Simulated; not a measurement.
# ZnSe: one candidate of a structure search, part 2 of 3

The task: take a trial cell of ZnSe to zero force and stress.

DFT PBE, scalar-relativistic, plane waves, PAW.

### Step 3. A loose first relaxation

File input.yaml:

```yaml
crystal:
  lattice:
    - [3.77249775, 0.0, 0.0]
    - [-1.88624887, 3.26707888, 0.0]
    - [0.0, 0.0, 8.48000653]
  atoms:
    - { symbol: Zn, position: [0.0, 0.5, 0.33333333] }
    - { symbol: Zn, position: [0.5, 0.0, 0.0] }
    - { symbol: Zn, position: [0.5, 0.5, 0.66666667] }
    - { symbol: Se, position: [0.5, 0.5, 0.16666667] }
    - { symbol: Se, position: [0.0, 0.5, 0.83333333] }
    - { symbol: Se, position: [0.5, 0.0, 0.5] }
basis:
  ecutwfc: 420
kpoints:
  mp_grid: { grid: [6, 6, 2] }
hamiltonian:
  xc: pbe
scf:
  occupations: { method: gaussian, width: 0.1 }
  lower_state_search: "off"
output:
  forces: true
  stress: true
  eigenvalues: true
relax:
  adjacent_minimum: "off"
  f_tol: 0.04
  max_steps: 70
  cell: { stress_tol: 0.4 }
```

Run with:

```
> dft run input.yaml --threads 1 --pin off --max-ram 2560MiB --backend cpu --events-out ev --progress --plain --runs-dir out
```

Standard output:

```text
Warning: RAYON_NUM_THREADS=1 ignored (pool sized by the plan → 1); use --threads N
Engine: dft, x86_64-unknown-linux-gnu
Pseudopotentials: kind: paw
Pseudopotential: Zn, paw, valence charge 12, recommended cutoff 420 eV (normal), Zn.paw
Pseudopotential: Se, paw, valence charge 16, recommended cutoff 420 eV (normal), Se.paw
Functional definition: PBE
  parameter kappa = 0.804
  parameter beta = 0.06672455060314922
  exchange = pbe_x(kappa = kappa, mu = beta*pi^2/3)
  correlation = pbe_c(beta = beta)
Crystal: 6 atoms, lattice volume = 104.516 Å³
Basis set: ecut = 420 eV, 2033 PW (Γ), exchange–correlation on 54×54×120 points (8 copies of the dense FFT grid, shifted against one another)
Bands: 51, of which v1, the nominal top of the filled ones, is band 42 counted from 1 (41 counted from 0)
Symmetry: 12 space group operations
Space group: P6422 (ITA 181), of the structure as read, at distance tolerance 4.7e-5 Å
k-points: 14 of 72
Non-local potential: Zn, projectors of the file, l = 0: 2, l = 1: 2, l = 2: 3, l = 3: 1
Non-local potential: Se, projectors of the file, l = 0: 2, l = 1: 2, l = 2: 3, l = 3: 1
PAW form: soft (Blöchl's): semilocal exchange-correlation on the pseudo side does not see the compensation charge
PAW one-centre angular grid: Zn, 590 points (default); XC on 64 Gauss nodes
PAW one-centre angular grid: Se, 590 points (default); XC on 64 Gauss nodes
Initial density: superposition of atomic densities (neutral atoms: chi_scale 0, normalization atom), corrected by the library's trained network
Initial wavefunctions: pseudopotential atomic-orbital guess
Functional: x = pbe(κ = 0.804, μ = 0.2195149727645171), c = pbe(β = 0.06672455060314922)
SCF iter   1: F=—  HF=-26366.375152 eV  |F-HF|=—  |Δ(HF+E_count)|=         —  Δρ=1.98e-3  dr2=2.97e-3  ethr=1.77e-3  ⟨swp⟩=7.9  Hψ=3058  notcnv=0
preconditioner: auto → Resta (q_TF=auto, 2.631 Å⁻¹)  ε∞=6.0  [insulator: Δε(μ)=1.380 eV  Ē_g=11.906 eV  σ=0.100 eV  W_gap=1.00  n_scr=36 (ndim 8)  ℏωp=26.7 eV  f_vac=0.000  D(μ)=0.00/eV (n_scr^D=0)  ε∞_Penn≈6.0]
SCF iter   2: F=—  HF=-26366.374440 eV  |F-HF|=—  |Δ(HF+E_count)|=   7.13e-4  Δρ=1.10e-3  dr2=1.26e-3  ethr=3.54e-6  ⟨swp⟩=2.0  Hψ=1238  notcnv=0
SCF iter   3: F=—  HF=-26366.374568 eV  |F-HF|=—  |Δ(HF+E_count)|=   1.28e-4  Δρ=8.18e-4  dr2=4.10e-4  ethr=1.50e-6  ⟨swp⟩=2.0  Hψ=1092  notcnv=0
SCF iter   4: F=—  HF=-26366.374340 eV  |F-HF|=—  |Δ(HF+E_count)|=   2.28e-4  Δρ=1.70e-4  dr2=1.83e-5  ethr=4.88e-7  ⟨swp⟩=2.0  Hψ=1023  notcnv=0
SCF iter   5: F=—  HF=-26366.374333 eV  |F-HF|=—  |Δ(HF+E_count)|=   7.19e-6  Δρ=9.77e-5  dr2=1.19e-5  ethr=2.17e-8  ⟨swp⟩=2.3  Hψ=1265  notcnv=0
SCF iter   6: F=—  HF=-26366.374326 eV  |F-HF|=—  |Δ(HF+E_count)|=   7.15e-6  Δρ=3.86e-5  dr2=2.10e-6  ethr=1.42e-8  ⟨swp⟩=2.0  Hψ=1260  notcnv=0
SCF iter   7: F=-26366.374326 eV  HF=-26366.374326 eV  |F-HF|=1.88e-8  |Δ(HF+E_count)|=   2.64e-8  Δρ=7.55e-6  dr2=8.03e-8  ethr=1.19e-10  ⟨swp⟩=8.2  Hψ=3898  notcnv=0
SCF 1 converged in 7 iterations: F = -26366.374326 eV  dr2 = 8.03e-8
relax step   1: F+E_penalty+E_count = -26366.37432552 eV  Δ(F+E_penalty+E_count) = +0.000e0 eV  max|allowed force component| = 2.159e-17 eV/Å  Δτ_max = 0.0000 Å  P = +19.768 GPa  Ω = 104.516 Å³  (7 SCF iters, dr2 threshold 1.00e-7 eV, accepted)
Crystal: 6 atoms, lattice volume = 119.156 Å³
Basis set: ecut = 420 eV, 2369 PW (Γ), exchange–correlation on 54×54×120 points (8 copies of the dense FFT grid, shifted against one another)
Initial density: handed on by an earlier stage of this run
Initial wavefunctions: those handed on with the density
iter 1 solved again at ethr=2.95e-5 eV; its pass at ethr=3.10e-3 eV (dr2=2.48e-2 eV) is discarded
SCF iter   1: F=—  HF=-26367.435889 eV  |F-HF|=—  |Δ(HF+E_count)|=         —  Δρ=5.14e-3  dr2=2.56e-2  ethr=2.95e-5  ⟨swp⟩=2.0  Hψ=4062  notcnv=0
preconditioner: auto → Resta (q_TF=auto, 2.574 Å⁻¹)  ε∞=6.0  [insulator: Δε(μ)=0.794 eV  Ē_g=11.185 eV  σ=0.100 eV  W_gap=1.00  n_scr=36 (ndim 8)  ℏωp=25.0 eV  f_vac=0.000  D(μ)=0.00/eV (n_scr^D=0)  ε∞_Penn≈6.0]
SCF iter   2: F=—  HF=-26367.433529 eV  |F-HF|=—  |Δ(HF+E_count)|=   2.36e-3  Δρ=3.28e-3  dr2=1.06e-2  ethr=2.95e-5  ⟨swp⟩=1.0  Hψ=714  notcnv=0
SCF iter   3: F=—  HF=-26367.433162 eV  |F-HF|=—  |Δ(HF+E_count)|=   3.67e-4  Δρ=5.26e-4  dr2=3.77e-4  ethr=1.26e-5  ⟨swp⟩=2.1  Hψ=1108  notcnv=0
SCF iter   4: F=—  HF=-26367.433173 eV  |F-HF|=—  |Δ(HF+E_count)|=   1.10e-5  Δρ=3.17e-4  dr2=8.68e-5  ethr=4.49e-7  ⟨swp⟩=2.0  Hψ=1302  notcnv=0
SCF iter   5: F=—  HF=-26367.433200 eV  |F-HF|=—  |Δ(HF+E_count)|=   2.68e-5  Δρ=1.32e-4  dr2=2.03e-5  ethr=1.03e-7  ⟨swp⟩=2.0  Hψ=1052  notcnv=0
SCF iter   6: F=—  HF=-26367.433197 eV  |F-HF|=—  |Δ(HF+E_count)|=   2.86e-6  Δρ=4.87e-5  dr2=3.21e-6  ethr=2.41e-8  ⟨swp⟩=2.0  Hψ=1302  notcnv=0
SCF iter   7: F=-26367.433199 eV  HF=-26367.433199 eV  |F-HF|=3.47e-8  |Δ(HF+E_count)|=   2.21e-6  Δρ=1.18e-5  dr2=1.33e-7  ethr=7.14e-10  ⟨swp⟩=7.9  Hψ=3666  notcnv=0
SCF 2 converged in 7 iterations: F = -26367.433199 eV  dr2 = 1.33e-7
relax step   2: F+E_penalty+E_count = -26367.43319890 eV  Δ(F+E_penalty+E_count) = -1.059e0 eV  max|allowed force component| = 7.891e-17 eV/Å  Δτ_max = 0.0000 Å  P = +5.068 GPa  Ω = 119.156 Å³  energy of the carried Pulay correction = -7.459e-3 eV  (7 SCF iters, dr2 threshold 6.00e-7 eV, accepted)
Crystal: 6 atoms, lattice volume = 125.136 Å³
Basis set: ecut = 420 eV, 2443 PW (Γ), exchange–correlation on 54×54×120 points (8 copies of the dense FFT grid, shifted against one another)
iter 1 solved again at ethr=5.19e-6 eV; its pass at ethr=3.10e-3 eV (dr2=4.36e-3 eV) is discarded
SCF iter   1: F=—  HF=-26367.548686 eV  |F-HF|=—  |Δ(HF+E_count)|=         —  Δρ=1.73e-3  dr2=4.01e-3  ethr=5.19e-6  ⟨swp⟩=2.1  Hψ=3836  notcnv=0
preconditioner: auto → Resta (q_TF=auto, 2.553 Å⁻¹)  ε∞=6.0  [insulator: Δε(μ)=0.594 eV  Ē_g=10.953 eV  σ=0.100 eV  W_gap=1.00  n_scr=36 (ndim 8)  ℏωp=24.4 eV  f_vac=0.001  D(μ)=0.00/eV (n_scr^D=0)  ε∞_Penn≈6.0]
SCF iter   2: F=—  HF=-26367.548145 eV  |F-HF|=—  |Δ(HF+E_count)|=   5.42e-4  Δρ=1.20e-3  dr2=1.42e-3  ethr=4.77e-6  ⟨swp⟩=2.1  Hψ=1051  notcnv=0
SCF iter   3: F=—  HF=-26367.548267 eV  |F-HF|=—  |Δ(HF+E_count)|=   1.23e-4  Δρ=6.35e-4  dr2=3.99e-4  ethr=1.70e-6  ⟨swp⟩=2.0  Hψ=995  notcnv=0
SCF iter   4: F=—  HF=-26367.548019 eV  |F-HF|=—  |Δ(HF+E_count)|=   2.49e-4  Δρ=1.41e-4  dr2=3.05e-5  ethr=4.74e-7  ⟨swp⟩=2.0  Hψ=1051  notcnv=0
SCF iter   5: F=—  HF=-26367.548031 eV  |F-HF|=—  |Δ(HF+E_count)|=   1.23e-5  Δρ=3.97e-5  dr2=1.95e-6  ethr=3.63e-8  ⟨swp⟩=2.1  Hψ=1227  notcnv=0
SCF iter   6: F=-26367.548032 eV  HF=-26367.548032 eV  |F-HF|=1.53e-7  |Δ(HF+E_count)|=   8.41e-7  Δρ=1.86e-5  dr2=4.14e-7  ethr=7.14e-10  ⟨swp⟩=8.0  Hψ=3483  notcnv=0
SCF 3 converged in 6 iterations: F = -26367.548032 eV  dr2 = 4.14e-7
relax step   3: F+E_penalty+E_count = -26367.54803200 eV  Δ(F+E_penalty+E_count) = -1.148e-1 eV  max|allowed force component| = 9.714e-17 eV/Å  Δτ_max = 0.0000 Å  P = +1.277 GPa  Ω = 125.136 Å³  energy of the carried Pulay correction = -1.023e-2 eV  (6 SCF iters, dr2 threshold 6.00e-7 eV, accepted)
Crystal: 6 atoms, lattice volume = 127.534 Å³
Basis set: ecut = 420 eV, 2515 PW (Γ), exchange–correlation on 54×54×120 points (8 copies of the dense FFT grid, shifted against one another)
iter 1 solved again at ethr=8.12e-7 eV; its pass at ethr=3.10e-3 eV (dr2=6.82e-4 eV) is discarded
SCF iter   1: F=—  HF=-26367.555298 eV  |F-HF|=—  |Δ(HF+E_count)|=         —  Δρ=6.69e-4  dr2=6.16e-4  ethr=8.12e-7  ⟨swp⟩=3.9  Hψ=4428  notcnv=0
preconditioner: auto → Resta (q_TF=auto, 2.545 Å⁻¹)  ε∞=5.9  [insulator: Δε(μ)=0.467 eV  Ē_g=10.879 eV  σ=0.100 eV  W_gap=1.00  n_scr=36 (ndim 8)  ℏωp=24.2 eV  f_vac=0.002  D(μ)=0.00/eV (n_scr^D=0)  ε∞_Penn≈5.9]
SCF iter   2: F=—  HF=-26367.555226 eV  |F-HF|=—  |Δ(HF+E_count)|=   7.16e-5  Δρ=4.70e-4  dr2=2.21e-4  ethr=7.34e-7  ⟨swp⟩=2.0  Hψ=924  notcnv=0
SCF iter   3: F=—  HF=-26367.555220 eV  |F-HF|=—  |Δ(HF+E_count)|=   6.26e-6  Δρ=2.15e-4  dr2=6.67e-5  ethr=2.63e-7  ⟨swp⟩=2.0  Hψ=1037  notcnv=0
SCF iter   4: F=—  HF=-26367.555205 eV  |F-HF|=—  |Δ(HF+E_count)|=   1.49e-5  Δρ=5.63e-5  dr2=4.89e-6  ethr=7.94e-8  ⟨swp⟩=2.0  Hψ=1092  notcnv=0
SCF iter   5: F=-26367.555207 eV  HF=-26367.555207 eV  |F-HF|=1.26e-7  |Δ(HF+E_count)|=   1.94e-6  Δρ=1.35e-5  dr2=2.77e-7  ethr=7.14e-10  ⟨swp⟩=6.1  Hψ=3851  notcnv=0
SCF 4 converged in 5 iterations: F = -26367.555207 eV  dr2 = 2.77e-7
relax step   4: F+E_penalty+E_count = -26367.55520713 eV  Δ(F+E_penalty+E_count) = -7.175e-3 eV  max|allowed force component| = 5.551e-17 eV/Å  Δτ_max = 0.0000 Å  P = +0.061 GPa  Ω = 127.534 Å³  energy of the carried Pulay correction = -1.131e-2 eV  (5 SCF iters, dr2 threshold 6.00e-7 eV, accepted)
Crystal: 6 atoms, lattice volume = 127.609 Å³
Basis set: ecut = 420 eV, 2527 PW (Γ), exchange–correlation on 54×54×120 points (8 copies of the dense FFT grid, shifted against one another)
iter 1 solved again at ethr=1.36e-7 eV; its pass at ethr=3.10e-3 eV (dr2=1.14e-4 eV) is discarded
SCF iter   1: F=—  HF=-26367.556498 eV  |F-HF|=—  |Δ(HF+E_count)|=         —  Δρ=3.55e-4  dr2=1.14e-4  ethr=1.36e-7  ⟨swp⟩=3.0  Hψ=3735  notcnv=0
preconditioner: auto → Resta (q_TF=auto, 2.545 Å⁻¹)  ε∞=5.9  [insulator: Δε(μ)=0.511 eV  Ē_g=10.883 eV  σ=0.100 eV  W_gap=1.00  n_scr=36 (ndim 8)  ℏωp=24.2 eV  f_vac=0.001  D(μ)=0.00/eV (n_scr^D=0)  ε∞_Penn≈5.9]
SCF iter   2: F=—  HF=-26367.556476 eV  |F-HF|=—  |Δ(HF+E_count)|=   2.21e-5  Δρ=2.11e-4  dr2=4.83e-5  ethr=1.36e-7  ⟨swp⟩=1.0  Hψ=714  notcnv=0
SCF iter   3: F=—  HF=-26367.556480 eV  |F-HF|=—  |Δ(HF+E_count)|=   3.69e-6  Δρ=4.92e-5  dr2=2.23e-6  ethr=5.76e-8  ⟨swp⟩=2.0  Hψ=1100  notcnv=0
SCF iter   4: F=—  HF=-26367.556478 eV  |F-HF|=—  |Δ(HF+E_count)|=   1.22e-6  Δρ=2.69e-5  dr2=6.49e-7  ethr=5.51e-10  ⟨swp⟩=7.7  Hψ=3844  notcnv=0
SCF iter   5: F=-26367.556478 eV  HF=-26367.556478 eV  |F-HF|=6.55e-11  |Δ(HF+E_count)|=   1.06e-7  Δρ=8.02e-6  dr2=8.56e-8  ethr=5.51e-10  ⟨swp⟩=5.2  Hψ=2591  notcnv=0
SCF 5 converged in 5 iterations: F = -26367.556478 eV  dr2 = 8.56e-8
relax step   5: F+E_penalty+E_count = -26367.55647850 eV  Δ(F+E_penalty+E_count) = -1.271e-3 eV  max|allowed force component| = 7.246e-17 eV/Å  Δτ_max = 0.0000 Å  P = -0.017 GPa  Ω = 127.609 Å³  energy of the carried Pulay correction = -1.134e-2 eV  (5 SCF iters, dr2 threshold 4.63e-7 eV, accepted)
Basis set: ecut = 420 eV, 2527 PW (Γ), exchange–correlation on 54×54×128 points (8 copies of the dense FFT grid, shifted against one another)
Initial wavefunctions: pseudopotential atomic-orbital guess (no wavefunctions were taken with the density)
iter 1 solved again at ethr=3.06e-7 eV; its pass at ethr=3.10e-3 eV (dr2=2.57e-4 eV) is discarded
SCF iter   1: F=—  HF=-26367.526091 eV  |F-HF|=—  |Δ(HF+E_count)|=         —  Δρ=2.01e-3  dr2=1.57e-4  ethr=3.06e-7  ⟨swp⟩=2.1  Hψ=4360  notcnv=0
preconditioner: auto → Resta (q_TF=auto, 2.545 Å⁻¹)  ε∞=5.9  [insulator: Δε(μ)=0.515 eV  Ē_g=10.887 eV  σ=0.100 eV  W_gap=1.00  n_scr=36 (ndim 8)  ℏωp=24.2 eV  f_vac=0.001  D(μ)=0.00/eV (n_scr^D=0)  ε∞_Penn≈5.9]
SCF iter   2: F=—  HF=-26367.557891 eV  |F-HF|=—  |Δ(HF+E_count)|=   3.18e-2  Δρ=1.03e-3  dr2=4.91e-5  ethr=1.86e-7  ⟨swp⟩=2.0  Hψ=1093  notcnv=0
SCF iter   3: F=—  HF=-26367.568473 eV  |F-HF|=—  |Δ(HF+E_count)|=   1.06e-2  Δρ=1.59e-4  dr2=3.28e-6  ethr=5.85e-8  ⟨swp⟩=2.0  Hψ=1093  notcnv=0
SCF iter   4: F=—  HF=-26367.568682 eV  |F-HF|=—  |Δ(HF+E_count)|=   2.09e-4  Δρ=4.01e-5  dr2=5.84e-7  ethr=3.90e-9  ⟨swp⟩=2.0  Hψ=1302  notcnv=0
SCF iter   5: F=—  HF=-26367.568691 eV  |F-HF|=—  |Δ(HF+E_count)|=   8.79e-6  Δρ=1.44e-5  dr2=1.09e-7  ethr=6.95e-10  ⟨swp⟩=2.0  Hψ=1048  notcnv=0
SCF iter   6: F=—  HF=-26367.568692 eV  |F-HF|=—  |Δ(HF+E_count)|=   1.14e-6  Δρ=7.64e-6  dr2=3.76e-8  ethr=1.30e-10  ⟨swp⟩=2.1  Hψ=1097  notcnv=0
SCF iter   7: F=-26367.568692 eV  HF=-26367.568692 eV  |F-HF|=1.31e-8  |Δ(HF+E_count)|=   3.90e-7  Δρ=1.62e-6  dr2=3.22e-9  ethr=4.57e-12  ⟨swp⟩=3.3  Hψ=2672  notcnv=0
SCF 6 converged in 7 iterations: F = -26367.568692 eV  dr2 = 3.22e-9
relax step   6: F+E_penalty+E_count = -26367.56869209 eV  Δ(F+E_penalty+E_count) = -1.221e-2 eV  max|allowed force component| = 7.255e-17 eV/Å  Δτ_max = 0.0000 Å  P = +0.023 GPa  Ω = 127.609 Å³  stress off target by 2.66e-2 GPa  SCF on the basis re-selected at this cell (its energy is not comparable with the rows above)  (7 SCF iters)
basis re-selected at this cell: Δ(F+E_penalty+E_count) = -1.221e-2 eV, ΔP = +0.040 GPa vs the last step (what re-selecting the basis moved, of the pressure what is left beyond the Pulay correction that the steps carried, after the strain that the cell walked since its last selection, with what the two solves' SCF thresholds leave and, on support functions, any second-order correction that the steps lacked; it is no measure of the basis error at this ecutwfc). The dense FFT grid was sized anew with the basis: this SCF ran on 27×27×64 points, the steps before it on 27×27×60, so part of this shift can come from that change (see relax.cell in the input reference). This SCF's stress stands 2.66e-2 GPa from its target on what of the cell is left free (relax.cell.stress_tol is 4.00e-1 GPa) and its largest allowed force component is 7.26e-17 eV/Å (relax.f_tol is 4.00e-2 eV/Å): within both
SCF converged after 7 iterations
Free energy (F): -26367.568692 eV
Harris-Foulkes:  -26367.568692 eV  (|F-HF|=1.31e-8)
Internal energy: -26367.568689 eV  (E = F + TS)
E sigma→0 (E₀):  -26367.568691 eV
Entropy (-TS):   -0.000003 eV (-0.000 meV/atom)
Fermi energy:    8.068961 eV
--- Per-component energies (eV) ---
  E_band       = -1070.251061
  E_kinetic    = 747.687812
  E_local      = -12389.919959  (includes V_loc(G=0)·N_el)
  E_nonlocal   = 57.719071
  E_hartree    = 5751.143239
  E_xc         = -722.580037
  E_vxc        = -448.378807  (∫ρ·V_xc dr)
  E_paw        = -11220.917680  (= ΣΔE_a)
  E_vpaw       = -539.647240  (= ΣTr[D̂ρ^β])
  E_aug_tail   = -0.002791  (compensation charges beyond the density's cutoff)
  E_ewald      = -8590.698345
  E_smearing   = -0.000003  (= −TS)
  E_closure    = -0.000000  (closes the sum)
  Σ components = -26367.568692   (vs F -26367.568692, Δ=0.00e0)
--- Forces (eV/Å), atoms counted from 1 ---
  atom   1  Zn     0.00000000    -0.00000000    -0.00000000
  atom   2  Zn     0.00000000    -0.00000000     0.00000000
  atom   3  Zn    -0.00000000     0.00000000     0.00000000
  atom   4  Se    -0.00000000     0.00000000     0.00000000
  atom   5  Se     0.00000000    -0.00000000    -0.00000000
  atom   6  Se     0.00000000    -0.00000000     0.00000000
  max |Σ_I F_I| component: 2.89e-20 eV/Å
--- Stress (GPa, compression-positive) ---
        0.026567       0.000000       0.000000
        0.000000       0.026567      -0.000000
        0.000000      -0.000000       0.015330
  P = ⅓ Tr σ = 0.0228 GPa (0.228 kbar)
--- Band table (eV; the first three rows and the last of 14) ---
  k-point 0: bands = ["-39.2124", "-39.2124", "-39.2116", "-39.2095", "-39.2095", "-39.2095", "-39.1839", "-39.1839", "-39.1838", "-39.1660", "-39.1657", "-39.1657", "-39.1608", "-39.1604", "-39.1604", "-5.6815", "-4.8028", "-4.8028", "1.0481", "1.0481", "1.0805", "1.0805", "1.2152", "1.3115", "1.3410", "1.3410", "1.3470", "1.3577", "1.3577", "1.3649", "1.3951", "1.4307", "1.4307", "3.5015", "3.5015", "5.7431", "7.1987", "7.1987", "7.2328", "7.2328", "7.4483", "7.7984", "8.3202", "10.9108", "10.9108", "13.1442", "13.1442", "13.9624", "13.9624", "15.1435", "15.6890"]
  k-point 1: bands = ["-39.2126", "-39.2118", "-39.2118", "-39.2095", "-39.2095", "-39.2095", "-39.1839", "-39.1838", "-39.1838", "-39.1659", "-39.1659", "-39.1656", "-39.1607", "-39.1607", "-39.1603", "-5.4227", "-5.4227", "-4.4121", "0.9156", "0.9692", "1.1974", "1.1974", "1.2312", "1.2312", "1.3273", "1.3273", "1.3461", "1.3525", "1.3525", "1.4002", "1.4002", "1.4137", "1.4657", "2.6231", "5.5947", "5.5947", "6.1909", "6.1909", "7.2079", "7.3520", "7.3520", "7.8096", "10.1379", "10.1379", "10.9293", "12.5440", "13.9010", "14.0438", "14.8171", "14.8171", "15.3237"]
  k-point 2: bands = ["-39.2124", "-39.2123", "-39.2116", "-39.2095", "-39.2095", "-39.2095", "-39.1839", "-39.1838", "-39.1838", "-39.1660", "-39.1657", "-39.1657", "-39.1607", "-39.1604", "-39.1604", "-5.5083", "-4.7105", "-4.7069", "1.0282", "1.0610", "1.1219", "1.1408", "1.2219", "1.2927", "1.3190", "1.3262", "1.3345", "1.3576", "1.3849", "1.4049", "1.4098", "1.4570", "1.4578", "3.3465", "3.6352", "5.3284", "5.4870", "6.3554", "6.7144", "6.9720", "7.0609", "7.7225", "9.8684", "11.3392", "11.8518", "12.4949", "12.9907", "13.2213", "13.4901", "14.4548", "15.1525"]
  k-point 13: bands = ["-39.2123", "-39.2123", "-39.2119", "-39.2094", "-39.2094", "-39.2093", "-39.1837", "-39.1837", "-39.1837", "-39.1660", "-39.1658", "-39.1658", "-39.1605", "-39.1603", "-39.1603", "-4.6100", "-4.4350", "-4.4350", "0.8722", "1.2121", "1.2121", "1.2390", "1.2567", "1.2567", "1.2806", "1.3542", "1.3542", "1.4177", "1.4177", "1.4557", "1.5314", "1.5955", "1.5955", "2.6188", "3.5535", "3.5535", "4.7010", "4.7010", "5.0075", "5.0075", "6.0581", "7.0834", "11.2195", "11.2865", "11.2865", "12.6983", "13.2347", "13.2347", "14.0843", "15.5053", "15.6579"]
--- Relaxed structure (5 steps of the walk, 5 accepted, 1 SCFs on fresh bases) ---
  F+E_penalty+E_count = -26367.56869209 eV   max|allowed force component| = 7.255e-17 eV/Å   (the final SCF, on the basis selected at the relaxed cell)
  cell:  # Å, volume = 127.6090 Å³
    - [4.013300802220296, -3.0710162605179142e-9, 7.712192809428809e-34]
    - [-2.00665039845057, 3.4756204492867506, 2.642183254847794e-33]
    - [1.7335847498836296e-33, 7.858917532805786e-33, 9.148445241792462]
  atoms:
    - { symbol: Zn, position: [-5.20845824653113e-34, 0.5, 0.3333333333333334] }
    - { symbol: Zn, position: [0.5, 1.7857990276246366e-67, -1.211275761843695e-34] }
    - { symbol: Zn, position: [0.5000000000000001, 0.5000000000000001, 0.6666666666666669] }
    - { symbol: Se, position: [0.5000000000000001, 0.5000000000000001, 0.1666666666666667] }
    - { symbol: Se, position: [-1.3021145616327825e-33, 0.5, 0.8333333333333335] }
    - { symbol: Se, position: [0.5, -1.1305776410679613e-33, 0.5000000000000001] }
```

Run time: 97 s. Hardware: 1 thread of Intel Xeon at 2.50GHz (Skylake/Cascade Lake), shared host; peak memory 0.41 GiB.

Relaxation path:

| step | E - E(step 1) (eV/cell) | largest force component (eV/Å) | pressure (GPa) | volume (Å³) |
| --- | --- | --- | --- | --- |
| 1 | 0.0000 | 0.0000 | 19.77 | 104.52 |
| 2 | -1.0589 | 0.0000 | 5.07 | 119.16 |
| 3 | -1.1737 | 0.0000 | 1.28 | 125.14 |
| 4 | -1.1809 | 0.0000 | 0.06 | 127.53 |
| 5 | -1.1822 | 0.0000 | -0.02 | 127.61 |
| 6 | -1.1944 | 0.0000 | 0.02 | 127.61 |

Step 1 is the start. Step 6 repeats the geometry before it on a plane-wave basis chosen anew for that cell, so its energy need not be comparable with the rows above.

|  | before | after | change |
| --- | --- | --- | --- |
| a (Å) | 3.772 | 4.013 | +6.4 % |
| b (Å) | 3.772 | 4.013 | +6.4 % |
| c (Å) | 8.480 | 9.148 | +7.9 % |
| volume (Å³/atom) | 17.42 | 21.27 | +22.1 % |
| shortest distance (Å) | 2.357 | 2.520 | +6.9 % |
| space group (0.01 Å) | P6_422 | P6_422 | same |

The run keeps the 12 symmetry operations of the start, so it could not have lowered the symmetry.

[end of part 2 of 3]
